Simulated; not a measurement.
Molecular dynamics on a 2×2×3 supercell (24 atoms) of BP (CsCl type), relaxed with r2SCAN. Forces come from PBEsol: constant energy and volume (NVE), velocities drawn at 800 K, steps of 2 fs. Classical nuclei, no spin polarisation; a few dozen steps show the first response, not equilibrium. The structure comes from a prototype and may be hypothetical.

```yaml
crystal:
  lattice:
    - [5.4161052877, 0.0, 0.0]
    - [0.0, 5.4161052877, 0.0]
    - [0.0, 0.0, 8.1241579315]
  atoms:
    - { symbol: B, position: [0.0, 0.0, 0.0] }
    - { symbol: P, position: [0.25, 0.25, 0.1666666667] }
    - { symbol: B, position: [0.0, 0.0, 0.3333333333] }
    - { symbol: P, position: [0.25, 0.25, 0.5] }
    - { symbol: B, position: [0.0, 0.0, 0.6666666667] }
    - { symbol: P, position: [0.25, 0.25, 0.8333333333] }
    - { symbol: B, position: [0.0, 0.5, 0.0] }
    - { symbol: P, position: [0.25, 0.75, 0.1666666667] }
    - { symbol: B, position: [0.0, 0.5, 0.3333333333] }
    - { symbol: P, position: [0.25, 0.75, 0.5] }
    - { symbol: B, position: [0.0, 0.5, 0.6666666667] }
    - { symbol: P, position: [0.25, 0.75, 0.8333333333] }
    - { symbol: B, position: [0.5, 0.0, 0.0] }
    - { symbol: P, position: [0.75, 0.25, 0.1666666667] }
    - { symbol: B, position: [0.5, 0.0, 0.3333333333] }
    - { symbol: P, position: [0.75, 0.25, 0.5] }
    - { symbol: B, position: [0.5, 0.0, 0.6666666667] }
    - { symbol: P, position: [0.75, 0.25, 0.8333333333] }
    - { symbol: B, position: [0.5, 0.5, 0.0] }
    - { symbol: P, position: [0.75, 0.75, 0.1666666667] }
    - { symbol: B, position: [0.5, 0.5, 0.3333333333] }
    - { symbol: P, position: [0.75, 0.75, 0.5] }
    - { symbol: B, position: [0.5, 0.5, 0.6666666667] }
    - { symbol: P, position: [0.75, 0.75, 0.8333333333] }
kpoints:
  mp_grid: { grid: [2, 2, 2] }
hamiltonian:
  xc: pbesol
scf:
  occupations: { method: fermi_dirac, width: 0.069 }
md:
  ensemble: nve
  temperature: 800
  timestep: 2.0
  n_steps: 30
  initial_velocities: maxwell_boltzmann
  seed: 1872
```

Run as `dft run input.yaml --threads 4 --pin off --max-ram 3686MiB --backend cpu --events-out ev --progress --plain --runs-dir out`. It took 97 s on 4 threads of Intel(R) Xeon(R) Processor @ 2.50GHz (Skylake/Cascade Lake), with other jobs on the host; peak host memory 0.84 GiB.

Question: How do temperature and energy develop?

Answer: The temperature goes from 800 K to 3818 K in 60 fs. The free energy ends below that of the starting lattice, which is therefore no minimum: the cell is distorting and heats up. The conserved energy stays within 1.16 meV an atom. By the last step the atoms have moved 0.82 Å in the root mean square, the drift of the whole cell taken out, 1.54 Å at most.

| step | t (fs) | T (K) | free energy F from step 0 (meV/atom) | kinetic energy (meV/atom) | largest force (eV/Å) |
| --- | --- | --- | --- | --- | --- |
| 0 | 0 | 800 | 0.0 | 99.1 | 0.00 |
| 1 | 2 | 800 | 0.0 | 99.2 | 0.16 |
| 2 | 4 | 803 | -0.3 | 99.5 | 0.29 |
| 3 | 6 | 811 | -1.3 | 100.5 | 0.41 |
| 4 | 8 | 828 | -3.4 | 102.6 | 0.53 |
| 5 | 10 | 855 | -6.8 | 105.9 | 0.68 |
| 6 | 12 | 890 | -11.1 | 110.2 | 0.86 |
| 7 | 14 | 928 | -15.9 | 115.0 | 1.02 |
| 8 | 16 | 967 | -20.8 | 119.8 | 1.17 |
| 9 | 18 | 1005 | -25.4 | 124.4 | 1.31 |
| 10 | 20 | 1043 | -30.1 | 129.2 | 1.48 |
| 11 | 22 | 1090 | -35.8 | 135.0 | 1.73 |
| 12 | 24 | 1152 | -43.5 | 142.7 | 1.98 |
| 13 | 26 | 1234 | -53.7 | 152.9 | 2.23 |
| 14 | 28 | 1339 | -66.7 | 165.9 | 2.42 |
| 15 | 30 | 1467 | -82.7 | 181.8 | 2.52 |
| 16 | 32 | 1615 | -101.1 | 200.1 | 2.51 |
| 17 | 34 | 1776 | -121.0 | 220.0 | 2.87 |
| 18 | 36 | 1942 | -141.7 | 240.6 | 3.34 |
| 19 | 38 | 2114 | -163.1 | 261.9 | 3.79 |
| 20 | 40 | 2298 | -185.7 | 284.6 | 4.61 |
| 21 | 42 | 2499 | -210.8 | 309.5 | 5.20 |
| 22 | 44 | 2711 | -237.4 | 335.8 | 5.05 |
| 23 | 46 | 2910 | -262.4 | 360.5 | 4.17 |
| 24 | 48 | 3070 | -282.3 | 380.3 | 5.03 |
| 25 | 50 | 3186 | -296.5 | 394.7 | 5.42 |
| 26 | 52 | 3275 | -307.3 | 405.7 | 5.30 |
| 27 | 54 | 3368 | -318.5 | 417.2 | 4.69 |
| 28 | 56 | 3492 | -333.8 | 432.6 | 4.80 |
| 29 | 58 | 3652 | -353.9 | 452.3 | 4.33 |
| 30 | 60 | 3818 | -374.8 | 473.0 | 3.88 |

Positions (Å) and forces (eV/Å) at step 30:
```
B   -1.405   0.031   0.329    -1.458  -0.461  -0.894
P    1.730   1.775   1.163     1.213  -1.011  -0.926
B   -0.015   0.129   3.336    -3.332   0.986  -0.605
P    1.445   1.000   3.576     0.904   0.502   2.413
B    0.186  -0.658   5.622    -1.309   1.136   0.018
P    1.321   1.137   6.569    -0.602  -0.702  -2.221
B    0.620   2.813   0.121    -1.405   1.622   0.622
P    0.931   4.434   1.164     2.168   0.806  -0.245
B   -0.247   4.102   2.886     1.204  -3.073   1.235
P    1.551   3.895   4.106    -1.098  -0.281   0.457
B    0.080   2.534   3.991     0.176   1.289  -0.337
P    1.171   3.560   6.600     1.647  -0.527   0.064
B    1.925   0.035  -0.230     1.332  -0.633   2.764
P    4.382   1.436   1.647     0.374  -0.208  -0.772
B    2.520  -1.084   2.533    -3.214  -0.485  -0.290
P    3.860   1.502   3.949     2.709   0.417  -1.585
B    2.886   1.547   5.404    -0.918  -0.505   3.096
P    4.344   1.125   6.714    -0.393  -0.199   0.860
B    2.826   2.208  -0.453     0.618  -0.220   0.842
P    3.942   3.864   1.613    -0.405  -0.720  -2.476
B    2.476   2.336   2.931     1.138   2.297  -2.906
P    3.912   4.465   4.490     1.408  -0.209   0.807
B    2.959   3.191   6.117     0.479   0.033  -0.062
P    4.408   3.977   7.125    -1.237   0.146   0.142
```

Overlapping bands make a metal at that level, for which these meshes are coarse; small forces, stresses and energy differences are uncertain. A small overlap in a semilocal functional can be an artefact that a hybrid or GW lifts.
